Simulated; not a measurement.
Method: DFT PBE, scalar-relativistic, plane waves, PAW. All cells share a 420 eV cutoff and Γ-centred k meshes spaced at most about 0.3 Å⁻¹ (about 0.25 or finer for metals, 2π included). No spin polarisation in the final relaxations.

Temperature and zero-point effects are left out. All come from trial cells, and lower structures may exist.

**Question.** Which of these relaxed structures of Ga3O2 is the lowest in energy?
A.

Space group P4/mmm (No. 123). a = 3.985 Å, b = 3.985 Å, c = 6.551 Å, α = 90.00°, β = 90.00°, γ = 90.00°
```csv
atom,site,symmetry,x,y,z
Ga,1d,4/mmm,0.5000,0.5000,0.5000
Ga,2g,4mm,0.0000,0.0000,0.2529
O,2e,mmm.,0.0000,0.5000,0.5000
```

B.

Space group P-3m1 (No. 164). a = 3.011 Å, b = 3.011 Å, c = 9.379 Å, α = 90.00°, β = 90.00°, γ = 120.00°
```csv
atom,site,symmetry,x,y,z
Ga,2d,3m.,0.3333,0.6667,0.6292
Ga,1a,-3m.,0.0000,0.0000,0.0000
O,2d,3m.,0.3333,0.6667,0.2714
```

C.

Space group R-3m:H (No. 166). a = 4.346 Å, b = 4.346 Å, c = 14.401 Å, α = 90.00°, β = 90.00°, γ = 120.00°
```tsv
atom	site	symmetry	x	y	z
Ga	6c	3m	0.6667	0.3333	0.9211
Ga	3a	-3m	0.0000	0.0000	0.0000
O	6c	3m	0.3333	0.6667	0.9421
```

D.

Space group Fmm2 (No. 42). a = 5.982 Å, b = 6.360 Å, c = 8.495 Å, α = 90.00°, β = 90.00°, γ = 90.00°
| atom | site | symmetry | x | y | z |
| --- | --- | --- | --- | --- | --- |
| Ga | 4a | mm2 | 0.5000 | 0.0000 | 0.6391 |
| Ga | 8b | ..2 | 0.2500 | 0.2500 | 0.8314 |
| O | 8c | m.. | 0.5000 | 0.2842 | 0.9743 |

**Answer.** D. It has space group Fmm2 (No. 42); the next, B, with space group P-3m1 (No. 164), lies 55 meV/atom higher. Counting O atoms around Ga (those within 1.25 times the shortest such distance or 1.15 times the sum of covalent radii; the shortest distance is added where it is long for a bond; a slash parts the counts of unlike sites), the lowest has Ga 2 and the next has Ga 3/6 from 3.1 Å.

No dispersion correction is applied, so the spacing and binding between layers, chains or molecules are poorly described (P-3m1, P4/mmm), and this can change margins and order among such cells. In Fmm2, P-3m1, P4/mmm, R-3m an odd number of electrons in the primitive cell allows no gap without spin; a larger cell or a magnetic state could open one. A magnetic state wasn't ruled out in cells without spin, among them R-3m. Cells relaxed within their symmetry can be saddle points. Some structure types and database cells were kept out of the candidates from the start, so a known form may be missing.

Time and hardware: 4 of the runs behind this (PBE cell relaxation; inputs of 5 atoms) needed 76 s to 5.4 min of wall time each, on one thread of Intel Xeon Platinum 8259CL (Skylake/Cascade Lake). Launch command: `dft run input.yaml --threads 1 --pin off --max-ram 2560MiB --backend cpu --events-out ev --progress --plain --runs-dir out`. The hosts were shared with other jobs. The program was a development build.
